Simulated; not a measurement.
Al started at a second open point in zincblende BP, 65 atoms, charge +2

Method: DFT, PBEsol, PAW, plane waves.

Command:

```sh
dft run in.yaml --threads 8 --pin off --max-ram 13300MiB --runs-dir r --events-out ev --progress --plain
```

The input less its lattice and atoms (starting moments on atoms near the defect: 1 μB in all):

```yaml
crystal:
  symmetry: { detect: false }
kpoints:
  mp_grid: { grid: [1, 1, 1], shift: [0.25, 0.25, 0.25] }
hamiltonian:
  xc: pbesol
total_charge: 2
magnetization:
  spin_polarized: true
scf:
  occupations: { method: fermi_dirac, width: 0.01 }
relax:
  f_tol: 0.03
  max_steps: 80
  escape_saddle: false
  adjacent_minimum: "off"
output:
  forces: true
  eigenvalues: true
  populations: true
  charged_corrections: { epsilon: 11 }
  write_density: true
  write_potential: true
  elf: true
  volumetric_format: npy
```

Start:

```xyz
65
Lattice="9.0404 0.0000 0.0000 0.0000 9.0404 0.0000 0.0000 0.0000 9.0404" Properties=species:S:1:pos:R:3 pbc="T T T"
B     0.0303    0.0180    9.0360
B     9.0294    9.0298    4.5384
B     9.0326    4.5181    9.0344
B     9.0377    4.5378    4.5269
B     4.5363    0.0147    9.0399
B     4.4760    0.0057    4.4910
B     4.5353    4.5294    0.0119
B     4.5152    4.5045    4.5438
B     2.2382    2.2522    0.0341
B     2.2572    2.2913    4.5235
B     2.2943    6.7915    9.0195
B     2.2539    6.7927    4.5403
B     6.8226    2.2182    9.0198
B     6.7898    2.2754    4.4591
B     6.7475    6.7655    0.0015
B     6.7517    6.7288    4.5148
B     2.2600    9.0394    2.2646
B     2.2686    0.0081    6.7726
B     2.2531    4.4977    2.2629
B     2.2614    4.5279    6.8158
B     6.7945    0.0075    2.2720
B     6.7863    9.0305    6.7778
B     6.7790    4.5201    2.2707
B     6.7859    4.5302    6.7798
B     0.0080    2.2430    2.2300
B     9.0396    2.2694    6.7959
B     0.0144    6.7733    2.2400
B     9.0295    6.8022    6.7580
B     4.5151    2.2716    2.2723
B     4.5134    2.2732    6.7746
B     4.5246    6.7950    2.2756
B     4.5596    6.7757    6.7938
P     1.1398    1.1783    1.1052
P     1.1323    1.1225    5.6686
P     1.1038    5.6589    1.1145
P     1.0967    5.6427    5.6276
P     5.6672    1.1629    1.1109
P     5.6542    1.1462    5.6190
P     5.6511    5.6340    1.1373
P     5.6438    5.6731    5.6283
P     3.3874    3.3759    1.1136
P     3.4137    3.3885    5.6418
P     3.3596    7.9246    1.1204
P     3.4214    7.9181    5.6413
P     7.9387    3.3786    1.1507
P     7.8833    3.3996    5.6226
P     7.8961    7.8915    1.1277
P     7.8967    7.9001    5.6812
P     3.3744    1.1276    3.3774
P     3.4068    1.1313    7.8840
P     3.3896    5.6317    3.3968
P     3.3855    5.6892    7.9469
P     7.9381    1.1317    3.3814
P     7.9179    1.1491    7.9047
P     7.9161    5.6232    3.3837
P     7.9312    5.6611    7.8812
P     1.1219    3.4206    3.3915
P     1.1522    3.4437    7.8882
P     1.1254    7.9081    3.3860
P     1.1340    7.9407    7.9161
P     5.6436    3.3518    3.4245
P     5.6305    3.4185    7.9066
P     5.6400    7.8971    3.3783
P     5.6724    7.8954    7.8909
Al    4.5342    4.5311    6.7795
```

Steps:

| step | energy less the first (eV) | largest force component (eV/Å) |
| --- | --- | --- |
| start | 0.000 | 5.722 |
| 1 | -3.554 | 1.153 |
| 2 | -3.908 | 0.331 |
| 3 | -3.911 | 0.246 |
| 4 | -3.931 | 0.033 |
| 5 | -3.931 | 0.046 |
| 6 | -3.932 | 0.024 |

A structure on the way, about -3.91 eV from the start:

```
B P Al
1.0
     9.04038    0.00000    0.00000
     0.00000    9.04038    0.00000
     0.00000    0.00000    9.04038
B P Al
32 32 1
Direct
  0.99994 0.00008 0.00007
  0.99953 0.99984 0.49828
  0.00008 0.50008 0.99993
  0.99991 0.50016 0.49929
  0.49995 0.00029 0.99999
  0.50044 0.00028 0.49981
  0.50090 0.50132 0.00460
  0.50027 0.50071 0.49495
  0.25007 0.25026 0.00048
  0.23947 0.23936 0.48890
  0.23976 0.75923 0.00858
  0.25037 0.75053 0.50031
  0.75930 0.23882 0.00825
  0.75000 0.25115 0.50015
  0.75004 0.75058 0.00017
  0.75964 0.75997 0.48960
  0.24868 0.99939 0.24906
  0.25003 0.00003 0.74986
  0.24974 0.50085 0.24992
  0.24487 0.50030 0.74886
  0.75098 0.00075 0.24997
  0.75021 0.99986 0.74968
  0.74987 0.50040 0.24959
  0.75448 0.50074 0.75029
  0.99913 0.24864 0.24915
  0.99997 0.24964 0.74976
  0.00014 0.75084 0.24967
  0.00037 0.75004 0.75018
  0.50045 0.25060 0.24972
  0.50099 0.24462 0.75021
  0.49965 0.75103 0.25000
  0.50116 0.75430 0.74997
  0.12472 0.12555 0.12407
  0.12236 0.12237 0.62568
  0.12221 0.62543 0.12696
  0.12383 0.62683 0.62324
  0.62444 0.12280 0.12743
  0.62727 0.12432 0.62378
  0.62658 0.62755 0.12649
  0.63869 0.63875 0.61215
  0.37406 0.37502 0.12633
  0.36319 0.36068 0.60829
  0.37568 0.87750 0.12634
  0.37488 0.87682 0.62398
  0.87683 0.37641 0.12658
  0.87664 0.37501 0.62407
  0.87511 0.87595 0.12507
  0.87789 0.87745 0.62612
  0.37629 0.12203 0.37108
  0.37427 0.12438 0.87583
  0.37461 0.62698 0.37352
  0.36321 0.63961 0.88809
  0.87471 0.12574 0.37537
  0.87761 0.12267 0.87430
  0.87751 0.62507 0.37203
  0.87637 0.62699 0.87617
  0.12192 0.37631 0.37116
  0.12420 0.37443 0.87549
  0.12517 0.87485 0.37497
  0.12240 0.87801 0.87465
  0.62659 0.37502 0.37391
  0.63945 0.36408 0.88920
  0.62483 0.87835 0.37185
  0.62657 0.87689 0.87597
  0.49919 0.49916 0.74919
```

End:

```xyz
65
Lattice="9.0404 0.0000 0.0000 0.0000 9.0404 0.0000 0.0000 0.0000 9.0404" Properties=species:S:1:pos:R:3 pbc="T T T"
B     0.0015    0.0034    9.0390
B     9.0363    9.0382    4.5040
B     9.0402    4.5215    9.0369
B     9.0393    4.5229    4.5133
B     4.5196    0.0019    9.0370
B     4.5210    0.0007    4.5133
B     4.5294    4.5311    0.0349
B     4.5215    4.5233    4.4674
B     2.2615    2.2635    9.0385
B     2.1663    2.1682    4.4219
B     2.1620    6.8631    0.0764
B     2.2614    6.7848    4.5172
B     6.8609    2.1642    0.0762
B     6.7830    2.2633    4.5171
B     6.7852    6.7871    0.0005
B     6.8604    6.8623    4.4182
B     2.2481    9.0382    2.2517
B     2.2577    0.0008    6.7767
B     2.2578    4.5230    2.2544
B     2.2111    4.5235    6.7770
B     6.7833    0.0034    2.2572
B     6.7814    0.0018    6.7754
B     6.7814    4.5216    2.2556
B     6.8191    4.5309    6.7845
B     9.0363    2.2501    2.2517
B     9.0394    2.2596    6.7767
B     0.0015    6.7851    2.2572
B     9.0402    6.7832    6.7754
B     4.5210    2.2596    2.2544
B     4.5216    2.2134    6.7769
B     4.5196    6.7833    2.2556
B     4.5292    6.8211    6.7846
P     1.1325    1.1345    1.1253
P     1.1050    1.1069    5.6554
P     1.1077    5.6528    1.1513
P     1.1210    5.6678    5.6398
P     5.6510    1.1097    1.1513
P     5.6659    1.1229    5.6397
P     5.6680    5.6700    1.1412
P     5.7789    5.7805    5.5445
P     3.3883    3.3902    1.1404
P     3.2637    3.2654    5.5189
P     3.3986    7.9339    1.1473
P     3.3882    7.9271    5.6440
P     7.9318    3.4006    1.1473
P     7.9254    3.3900    5.6439
P     7.9189    7.9207    1.1342
P     7.9317    7.9336    5.6544
P     3.3996    1.1069    3.3607
P     3.3841    1.1233    7.9214
P     3.3841    5.6677    3.3770
P     3.2881    5.7821    8.0355
P     7.9100    1.1344    3.3883
P     7.9361    1.1097    7.9067
P     7.9360    5.6529    3.3636
P     7.9256    5.6698    7.9237
P     1.1050    3.4015    3.3606
P     1.1213    3.3860    7.9214
P     1.1325    7.9118    3.3884
P     1.1077    7.9380    7.9067
P     5.6658    3.3859    3.3769
P     5.7799    3.2903    8.0348
P     5.6510    7.9378    3.3636
P     5.6679    7.9276    7.9238
Al    4.5113    4.5146    6.7706
```

The run converged.

Time: 29 s of wall time on 8 threads of an EPYC 9R45 processor, on a host shared with other runs; peak host memory 1.9 GiB.

(1) How much energy did the relaxation gain, and which atom moved most?

The moment started at 1 μB and ended at 1.0 μB; no other spin state is shown. The one k point has no symmetry partners, which can distort the end along one axis.

## Answers

(1) 3.93 eV in 6 steps, from a start with small random displacements (neighbours that lie too close to an added atom are first pushed off); atom 62 (P) moved 0.23 Å, the median atom 0.04 Å (drift of the whole cell removed).
